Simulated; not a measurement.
RePt2: input and output

The input, for the program (plane waves, PAW):

```yaml
crystal:
  lattice:
    - [0.0, 3.506353, 3.506353]
    - [3.506353, 0.0, 3.506353]
    - [3.506353, 3.506353, 0.0]
  atoms:
    - { symbol: Pt, position: [0.625, 0.625, 0.625] }
    - { symbol: Pt, position: [0.125, 0.625, 0.625] }
    - { symbol: Pt, position: [0.625, 0.625, 0.125] }
    - { symbol: Pt, position: [0.625, 0.125, 0.625] }
    - { symbol: Re, position: [0.0, 0.0, 0.0], spin: 2, spin_axis: [0.70711, 0.70711, 0.0] }
    - { symbol: Re, position: [0.25, 0.25, 0.25], spin: 2, spin_axis: [0.70711, 0.70711, 0.0] }
  symmetry: { tolerance: 0.0003 }
kpoints:
  mp_grid: { grid: [8, 8, 8], shift: [0, 0, 0] }
  band_path:
    path:
      - [0.0, 0.0, 0.0]
      - [0.5, 0.0, 0.5]
      - [0.625, 0.25, 0.625]
      - [0.375, 0.375, 0.75]
      - [0.0, 0.0, 0.0]
      - [0.5, 0.5, 0.5]
      - [0.5, 0.25, 0.75]
      - [0.5, 0.0, 0.5]
    npoints: 8
magnetization:
  noncollinear: true
  spin_orbit: true
scf:
  occupations: { method: gaussian, width: 0.0311 }
  lower_state_search: "off"
  max_iter: 200
hamiltonian:
  pseudopotentials: { kind: paw_fr }
  xc: pbe
basis:
  ecutwfc: 420
  fft_grid_basis: typed
output:
  forces: true
  stress: true
  eigenvalues: true
  bader: true
  populations: true
  elf: true
  write_potential: true
  volumetric_format: npy
  dos:
    e_range: [-12, 8]
    de: 0.05
    projected: { site_lists: { Pt: [Pt], Re: [Re] } }
    method: { smearing: { sigma: 0.1, scheme: gaussian } }
checkpoint:
  read: saved_state
```

The saved state is an earlier solution for the same cell, perhaps on another mesh. The state carries no moments; the state need not be the lowest.

Excerpt of what it printed:

```
SCF iter   1: F=—  Δρ=6.42e-3  dr2=3.09e-3  dr2_m=4.77e-4  |M|=3.23e-3 ∫|m|=6.36e-3 μB mc-row=0.0e0
SCF iter   2: F=—  Δρ=4.58e-3  dr2=1.32e-3  dr2_m=2.38e-4  |M|=2.51e-3 ∫|m|=4.84e-3 μB mc-row=0.0e0
SCF iter   3: F=—  Δρ=1.20e-3  dr2=1.23e-4  dr2_m=1.19e-4  |M|=1.92e-3 ∫|m|=3.75e-3 μB mc-row=0.0e0
SCF iter   4: F=—  Δρ=3.87e-4  dr2=6.31e-6  dr2_m=5.93e-5  |M|=1.52e-3 ∫|m|=2.95e-3 μB mc-row=0.0e0
SCF iter   5: F=—  Δρ=2.74e-4  dr2=2.42e-6  dr2_m=2.97e-5  |M|=1.24e-3 ∫|m|=2.36e-3 μB mc-row=0.0e0
SCF iter   6: F=—  Δρ=1.95e-4  dr2=8.51e-8  dr2_m=1.50e-5  |M|=1.01e-3 ∫|m|=1.89e-3 μB mc-row=0.0e0
SCF iter   7: F=—  Δρ=1.38e-4  dr2=3.63e-8  dr2_m=7.54e-6  |M|=8.29e-4 ∫|m|=1.53e-3 μB mc-row=0.0e0
SCF iter   8: F=—  Δρ=9.83e-5  dr2=7.59e-10  dr2_m=3.82e-6  |M|=6.81e-4 ∫|m|=1.24e-3 μB mc-row=0.0e0
SCF iter   9: F=—  Δρ=7.02e-5  dr2=3.23e-10  dr2_m=1.95e-6  |M|=5.60e-4 ∫|m|=1.01e-3 μB mc-row=0.0e0
SCF iter  10: F=—  Δρ=5.03e-5  dr2=1.83e-10  dr2_m=9.98e-7  |M|=4.61e-4 ∫|m|=8.22e-4 μB mc-row=0.0e0
SCF iter  11: F=-72015.9267 eV  Δρ=4.80e-6  dr2=4.46e-12  dr2_m=9.12e-9  |M|=1.38e-4 ∫|m|=2.35e-4 μB mc-row=0.0e0
SCF iter  12: F=-72015.9267 eV  Δρ=1.84e-6  dr2=3.03e-12  dr2_m=1.35e-9  |M|=5.63e-5 ∫|m|=9.38e-5 μB mc-row=0.0e0
SCF iter  13: F=-72015.9267 eV  Δρ=1.36e-7  dr2=1.69e-11  dr2_m=7.31e-12  |M|=3.63e-6 ∫|m|=6.03e-6 μB mc-row=0.0e0
Magnetization: |M| = 0.0000 μB,  M = (+0.0000, +0.0000,  0.0000) μB
Absolute magnetization: 0.0000 μB (∫|m|, with the PAW one-centre terms)
  site 0: m = (+0.0000, +0.0000, +0.0000) μB, |m| = 0.0000 μB  (R = 1.02 Å)
  site 1: m = (+0.0000, +0.0000,  0.0000) μB, |m| = 0.0000 μB  (R = 1.02 Å)
  site 2: m = (+0.0000, +0.0000,  0.0000) μB, |m| = 0.0000 μB  (R = 1.02 Å)
  site 3: m = (+0.0000, +0.0000,  0.0000) μB, |m| = 0.0000 μB  (R = 1.02 Å)
  site 4: m = (+0.0000, +0.0000,  0.0000) μB, |m| = 0.0000 μB  (R = 1.20 Å)
  site 5: m = (+0.0000, +0.0000,  0.0000) μB, |m| = 0.0000 μB  (R = 1.20 Å)
Free energy (F): -72015.9267 eV
Harris-Foulkes:  -72015.9267 eV  (|F-HF|=0.00e0)
Internal energy: -72015.9256 eV  (E = F + TS)
E sigma→0 (E₀):  -72015.9262 eV
Entropy (-TS):   -0.0011 eV (-0.179 meV/atom)
Fermi energy:    25.7212 eV
--- Per-component energies (eV) ---
  E_band       = -582.1746
  E_kinetic    = 3650.8716
  E_local      = -7667.9293  (includes V_loc(G=0)·N_el)
  E_nonlocal   = 839.0818
  E_hartree    = 2923.0698
  E_xc         = -1860.7123
  E_vxc        = -1829.9513  (∫ρ·V_xc dr)
  E_paw        = -55287.3127  (= ΣΔE_a)
  E_vpaw       = -1420.3878  (= ΣTr[D̂ρ^β])
  E_aug_tail   = 0.0005  (compensation charges beyond the density's cutoff)
  E_ewald      = -14612.9952
  E_smearing   = -0.0011  (= −TS)
--- Stress (GPa, compression-positive) ---
       38.3935       0.0000       0.0000
        0.0000      38.3935       0.0000
        0.0000       0.0000      38.3935
  P = ⅓ Tr σ = 38.3935 GPa (383.935 kbar)
```

Absolute energies hang on the potentials; compare differences alone.

Origin: a known structure type with other elements, at an estimated volume, so it need not be a known compound. Caveats: the SCF threshold is loose for a stress; atoms or cell far from equilibrium.

The run behind this (6 atoms in its input) took 5 min of wall time on 2 threads (processor not recorded). The program was a development build.
